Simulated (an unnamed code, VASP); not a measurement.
# One calculation of TiO, two programs

File INCAR:

```
PREC = Accurate
ENCUT = 600
EDIFF = 1E-7
ISMEAR = 0
SIGMA = 0.1
LREAL = F
LASPH = T
NELM = 150
ALGO = Normal
ISIF = 3
LWAVE = F
LCHARG = F
ISPIN = 2
MAGMOM = 0.11 0
LORBIT = 11
LMAXMIX = 4
GGA = PS
IBRION = 2
NSW = 100
EDIFFG = -0.05
```

The input KPOINTS:

```
regular mesh
0
Gamma
  8 8 8
```

POSCAR

```
TiO
1.0
    0.0000000000      2.2315829953      2.2315829953
    2.2315829953      0.0000000000      2.2315829953
    2.2315829953      2.2315829953      0.0000000000
Ti O
1 1
Direct
    0.0000000000      0.0000000000      0.0000000000
    0.2500000000      0.2500000000      0.2500000000
```

Input for the unnamed code:

```yaml
crystal:
  lattice:
    - [0.0, 2.2315829953, 2.2315829953]
    - [2.2315829953, 0.0, 2.2315829953]
    - [2.2315829953, 2.2315829953, 0.0]
  atoms:
    - { symbol: Ti, position: [0.0, 0.0, 0.0], spin: 0.11 }
    - { symbol: O, position: [0.25, 0.25, 0.25] }
basis:
  ecutwfc: 420
kpoints:
  mp_grid: { grid: [8, 8, 8] }
hamiltonian:
  xc: pbesol
scf:
  occupations: { method: gaussian, width: 0.1 }
output:
  forces: true
  stress: true
  eigenvalues: true
  populations: true
magnetization:
  spin_polarized: true
relax:
  adjacent_minimum: "off"
  f_tol: 0.05
  max_steps: 80
  cell: { stress_tol: 0.5 }
```

The cell was built by a generator and needn't be a form met in nature.

Alike in both runs: task relaxation of cell and atoms; functional PBEsol; k mesh 8 × 8 × 8; occupations gaussian, width 0.1 eV; collinear spin.

|  | VASP | unnamed code |
| --- | --- | --- |
| version | VASP 6.6.1 | unnamed code |
| potentials or method | VASP PAW PBE potentials, release 64 (Ti_sv, O) | scalar-relativistic, plane waves, PAW |
| plane-wave cutoff (eV) | 600 | 420 |
| valence electrons in the cell | 18 | 18 |

```tsv
	VASP	unnamed code	unnamed code less VASP
gap on the k mesh at the Fermi level, each at its own relaxed structure (eV)	none	none	-
net moment per atom (μB)	0.00	0.09	+0.094
size of the moment on the site where the two differ most (μB)	0.00	0.12	+0.118
relaxed volume (Å³/atom)	12.06	12.00	-0.058
relaxed cell length with the largest relative difference (Å)	3.243	3.238	-0.0052
energy change over the relaxation (meV/atom)	-48	-45	+3.3
```

Site moments also hang on the region over which each program counts them. A gap of «none» marks a metal or a gap that the smearing closes.

Caveats: the PAW data sets were made with another functional, which shifts forces and pressure a little (VASP); semilocal functionals often make such compounds metallic where correlation or magnetic order opens a gap, which also shifts bond lengths.

Cost of the runs:

|  | unnamed code | VASP |
| --- | --- | --- |
| wall time | 14 s | not given |
| run on | 1 thread | 1 core |
| processor | Arm Neoverse V2 | Intel Xeon Platinum 8259CL (Skylake/Cascade Lake) |
| launch command | `dft run input.yaml --threads 1 --pin off --max-ram 2560MiB --backend cpu --events-out ev --progress --plain --runs-dir out` | `mpirun -np 1 vasp_std > vasp.out` |

Each time is that of a single run on a shared host, so it is rough. The unnamed code's time covers its whole relaxation, of 6 steps. The unnamed code was a development build.
